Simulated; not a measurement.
**RhO2: reading a single point**

```yaml
crystal:
  lattice:
    - [4.56261, 0.00000, 0.00000]
    - [0.00000, 4.56261, 0.00000]
    - [0.00000, 0.00000, 2.99924]
  atoms:
    - { symbol: Rh, position: [0.00000, 0.00000, 0.00000] }
    - { symbol: Rh, position: [0.50000, 0.50000, 0.50000] }
    - { symbol: O, position: [0.30400, 0.30400, 0.00000] }
    - { symbol: O, position: [0.69600, 0.69600, 0.00000] }
    - { symbol: O, position: [0.80400, 0.19600, 0.50000] }
    - { symbol: O, position: [0.19600, 0.80400, 0.50000] }
```

The numbers come from plane-wave PAW DFT: PBE, collinear spin, 420 eV, 5×5×8 Γ-centred k points, gaussian occupations (width 0.0925 eV). Nothing was relaxed.

The state carries no moments; the state need not be the lowest.

**Formation energy.** -0.78 eV an atom against the elements' usual phases (free molecules for gases, crystals otherwise, with no correction for O₂ or N₂), so it is bound against them; other compounds may still compete. Relaxing would lower it.
**Forces.** The largest is on O4 (and as large on other atoms): 0.06 eV/Å, components (0.04, 0.04, 0.00). It makes 0° with the line to a nearest neighbour, Rh1 at 1.96 Å, pointing towards it.
**At the Fermi level.** It is a metal, with about 4.1 states/eV a cell as the mean within 0.25 eV of the Fermi level, mostly O p (49 %) and Rh d (49 %).
**Stress.** The pressure is 7.1 GPa (compression positive), so with the atoms held at these fractions the cell would first expand. The principal stresses 2.6, 2.6, 16.1 GPa differ, so its shape would change too.

Origin: a known structure type with other elements, at an estimated volume, so it need not be a known compound.

Run time: the run behind this (6 atoms in its input) took 71 s (wall time) on one thread (processor not recorded). The program was a development build.
